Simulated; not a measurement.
Method: DFT PBE, scalar-relativistic, plane waves, PAW, and for the lanthanide a 4f-in-core norm-conserving potential. Settings: cutoff 770 eV, Γ-centred meshes spaced at most about 0.3 Å⁻¹, and about 0.25 Å⁻¹ or finer for metals (2π included), Gaussian smearing. No spin polarisation in the final relaxations.

Temperature and zero-point effects are left out.

Compare these two cells of ErSi₂, each relaxed at this level.

A. Space group Fd-3m (No. 227), cubic, a = 7.484 Å. Around Er lie 12 Si at 3.10 Å and 4 Er at 3.24 Å; Si has 6 Si at 2.65 Å and 6 Er at 3.10 Å.

B. Space group P6/mmm (No. 191), hexagonal, a = 4.090 Å, c = 3.877 Å. Around Er lie 12 Si at 3.06 Å; Si has 3 Si at 2.36 Å and 6 Er at 3.06 Å.

Question: Which is lower in energy, and by how much?

Answer: B is lower, by 184 meV/atom. A has the cubic Laves (C15) type, space group Fd-3m (No. 227), 17.5 Å³/atom and no gap on its mesh; B has the AlB2 type, space group P6/mmm (No. 191), 18.7 Å³/atom and no gap. B holds Si–Si nets (shortest 2.36 Å); in A the shortest Si–Si distance is 2.65 Å, near bonding range too. The lower one is the more open, so pressure narrows the difference. Both come from invented guesses.

Cells relaxed within their symmetry can be saddle points.

The lanthanide is trivalent by construction, without f bands, f moments or other valences.

Cost: of two of the runs behind this (PBE cell relaxation; inputs of 3 to 6 atoms), the shorter took 2.8 min of wall time and the longer 3 min, on one thread of Intel Xeon at 2.5 GHz (Skylake/Cascade Lake). Launch command: `dft run input.yaml --threads 1 --pin off --max-ram 2560MiB --backend cpu --events-out ev --progress --plain --runs-dir out`. The hosts were shared with other jobs. The program was a development build.
